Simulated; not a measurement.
Method: DFT PBE, scalar-relativistic, plane waves, PAW. All cells share a 420 eV cutoff and Γ-centred k meshes spaced at most about 0.3 Å⁻¹ (2π included). No spin polarisation.

These are static total energies at zero pressure.

Two relaxed structures of Pd3PtS8:

A.

```
Pd Pt S
1.0
     7.12253    0.00000    0.00000
    -3.56127    6.16829    0.00000
     0.00000    0.00000    6.41348
Pd Pt S
3 1 8
Cartesian
  1.7806 3.0841 0.0000
  3.5613 0.0000 0.0000
  -1.7806 3.0841 0.0000
  0.0000 0.0000 0.0000
  3.5613 4.1166 5.1771
  5.3457 1.0259 5.1771
  0.0000 4.1122 5.1768
  1.7768 1.0259 5.1771
  1.7844 5.1424 1.2364
  3.5613 2.0561 1.2367
  -1.7844 5.1424 1.2364
  0.0000 2.0517 1.2364
```

B.

```
Pd Pt S
1.0
     3.56197    0.00000    0.00000
    -1.78099    3.08476    0.00000
     0.00000    0.00000   25.01863
Pd Pt S
3 1 8
Direct
  0.00000 0.00000 0.25174
  0.00000 0.00000 0.50000
  0.00000 0.00000 0.74826
  0.00000 0.00000 0.00000
  0.33333 0.66667 0.04939
  0.33333 0.66667 0.30111
  0.33333 0.66667 0.54938
  0.33333 0.66667 0.79764
  0.66667 0.33333 0.20236
  0.66667 0.33333 0.45062
  0.66667 0.33333 0.69889
  0.66667 0.33333 0.95061
```

Question: Which placement of the atoms is lower in energy, and by how much?

Answer: They are level within the accuracy (under 1 meV/atom apart). The two share one framework of sites and differ in which element sits where. A has Pd and Pt ordered on cadmium iodide sites, space group P-3m1 (No. 164), 23.5 Å³/atom and a gap of 0.97 eV on its mesh; B has Pd and Pt ordered on cadmium iodide sites, space group P-3m1 (No. 164), 22.9 Å³/atom and a gap of 0.88 eV. Counting S atoms around Pd and Pt (those within 1.25 times the shortest such distance or 1.15 times the sum of covalent radii, 1.27 where that leaves under three), A and B both have Pd 6, Pt 6. In A, Pd is surrounded by 6 S at 2.40 Å; around Pt lie 6 S at 2.40 Å; S on a site of symmetry m has 1 Pt at 2.40 Å and 2 Pd at 2.40 Å; 1 more site not described. In B, Pd on a site of symmetry 3m has 6 S at 2.40 Å; Pt is surrounded by 6 S at 2.40 Å; around S on its first site lie 3 Pt at 2.40 Å; 4 more sites not described. Both come from invented guesses. Shaken at random and relaxed again, B came back. The lowest form computed isn't among them: it has space group P-1 (No. 2), 23.0 Å³/atom and lies 68 meV/atom below the best shown. Checks on A: no imaginary mode at Γ (other wave vectors untested). Checks on B: no imaginary mode on a 2×2×1 q mesh.

No dispersion correction is applied, so the spacing and binding between layers, chains or molecules are poorly described (P-3m1 at 23.5 Å³/atom, P-3m1 at 22.9 Å³/atom), and this can change margins and order among such cells. Spin–orbit coupling, which can matter for Pt, is left out. Kohn–Sham gaps at this level usually fall short of measured ones.
